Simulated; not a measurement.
## Which arrangement of a defect in cubic perovskite NaTaO3 is lowest?

Calculated with an electronic-structure code (density functional theory, PAW, plane waves); no spin–orbit coupling unless a column names it. Supercell Na8Ta9O24, charge 0, a = 7.890 Å, b = 7.890 Å, c = 7.890 Å, α = 90.00°, β = 90.00°, γ = 90.00°, the single k point (¼, ¼, ¼). All starts hold the same atoms, so total energies compare directly. Each was relaxed with PBEsol in a fixed cell.

Starts (places in fractions of the cell):
- start 1: an added Ta started as a split pair with a Ta atom at (0.250, 0.250, 0.250)
- start 2: Ta started midway between two neighbours at (0.375, 0.375, 0.500)
- start 3: Ta started on a Na site and Na started in the widest void, 1.97 Å apart at the start at (0.500, 0.500, 0.500; 0.250, 0.500, 0.500)
- start 4: Ta started at a second open point at (0.500, 0.750, 0.500)
- start 5: Ta started in the widest void at (0.250, 0.500, 0.500)
- start 6: Ta started on an O site and O started in the widest void, 3.42 Å apart at the start at (0.250, 0.250, 0.500; 0.000, 0.000, 0.250)

**Question.** Which start is likely to end lowest, and by about how much?

**Answer.** PBEsol: start 4, start 5 (one structure), by 0.18 eV over the next.

```
  start  PBEsol energy above the lowest (eV)  moment (μB, PBEsol)    nearest atoms at the end (Å)
start 1                                 0.18                  1.0  O 1.96, O 1.99, O 2.01, O 2.06
start 2                                 0.53                  1.0  O 1.97, O 2.05, O 2.10, O 2.16
start 3                                 0.29                  1.0  O 2.06, O 2.06, O 2.09, O 2.10
start 4                                 0.00                  1.0  O 2.07, O 2.07, O 2.07, O 2.07
start 5                                 0.00                  1.0  O 2.07, O 2.07, O 2.07, O 2.07
start 6                                 1.81                  1.0  O 1.99, O 2.04, O 2.04, O 2.16
```

 By PBEsol the Boltzmann weight of the second against the lowest is about 0.1 at 1000 K, before site counts and vibrations. In start 1, start 3, start 6 an atom moved over 1.2 Å, so the end is another structure than the start's name says.

Nearest atoms count from the first placed atom, else from the first vacant site. Each end is a point of small forces, not tested as a minimum, and a lower structure may exist that no start reached. The ideal cubic host may itself distort, and open points of one kind can be equal by symmetry.

Cost: 6 timed runs behind this (PBEsol relaxation; inputs of 41 atoms) took 15 s to 5.3 min of wall time each (median 3.3 min), on 7 to 8 threads of Arm Neoverse V2, plus one NVIDIA GB200 GPU for one of the runs. Launch command of the longest: `dft run in.yaml --threads 7 --pin off --max-ram 13300MiB --runs-dir r --events-out ev --progress --plain`. The machines were shared, so the times are rough. The program was a development build.
